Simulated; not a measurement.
Method: DFT PBE, scalar-relativistic, plane waves, PAW. All cells share a 420 eV cutoff and Γ-centred k meshes spaced about 0.3 Å⁻¹ or finer (0.25 for metals, 2π included). No spin polarisation in the final relaxations.

All energies are static (0 K, no zero-point motion). All come from trial cells, and lower structures may exist.

Question: Order these relaxed structures of YTl₄ by energy, lowest first, with the energy over the lowest of them.
A. Space group P4mm (No. 99), tetragonal, a = 4.620 Å, c = 7.703 Å. Y has 9 Tl at 3.12–3.29 Å; Tl on a site of symmetry 4mm is surrounded by 4 Y at 3.29 Å and 4 Tl at 3.55 Å; Tl on a site of symmetry 2mm has 2 Y at 3.25 Å, 6 Tl at 3.25–3.27 Å and 2 Tl at 3.55 Å; Tl on a second site of symmetry 4mm is surrounded by 1 Y at 3.12 Å and 4 Tl at 3.25 Å.
B. Space group I4/mmm (No. 139), tetragonal, a = 8.148 Å, c = 4.519 Å. Y is surrounded by 8 Tl at 3.30 Å; Tl is surrounded by 7 Tl at 3.27–3.40 Å and 2 Y at 3.30 Å.
C. Space group P6/mmm (No. 191), hexagonal, a = 5.243 Å, c = 6.720 Å. Y is surrounded by 12 Tl at 3.48 Å; Tl is surrounded by 3 Tl at 3.03 Å, 2 Tl at 3.29–3.43 Å and 3 Y at 3.48 Å.
D. Space group I4/mmm (No. 139), tetragonal, a = 4.340 Å, c = 16.829 Å. Y is surrounded by 8 Tl at 3.44 Å; Tl on a site of symmetry -4m2 has 4 Tl at 3.07 Å and 4 Tl at 3.42 Å; Tl on a site of symmetry 4mm is surrounded by 1 Tl at 3.12 Å, 4 Tl at 3.42 Å and 4 Y at 3.44 Å.

Answer: B (0 meV/atom), A (20 meV/atom), C (66 meV/atom), D (101 meV/atom). Forms: B I4/mmm; A P4mm; C P6/mmm; D I4/mmm. Counting all near atoms (those within 1.25 times the shortest distance at each site; a plus sign parts nearer from farther groups; a slash parts the counts of unlike sites): B has Y 8, Tl 9; A has Y 9, Tl 5/8/10; C has Y 12, Tl 8; D has Y 8, Tl 4+4/9.

Spin–orbit coupling, which can matter for Tl, is left out. Cells relaxed within their symmetry can be saddle points; a later kick test found a lower structure for YTl4 I4/mmm. Some structure types and database cells were kept out of the candidates from the start, so a known form may be missing.

Cost: 8 of the runs behind this (PBE cell relaxation; inputs of 5 atoms) needed 25 s to 7.1 min of wall time each (median 48 s), on one thread of Intel Xeon Platinum 8488C (Sapphire Rapids). Launch command: `dft run input.yaml --threads 1 --pin off --max-ram 2560MiB --backend cpu --events-out ev --progress --plain --runs-dir out`. The hosts were shared with other jobs. The program was a development build.
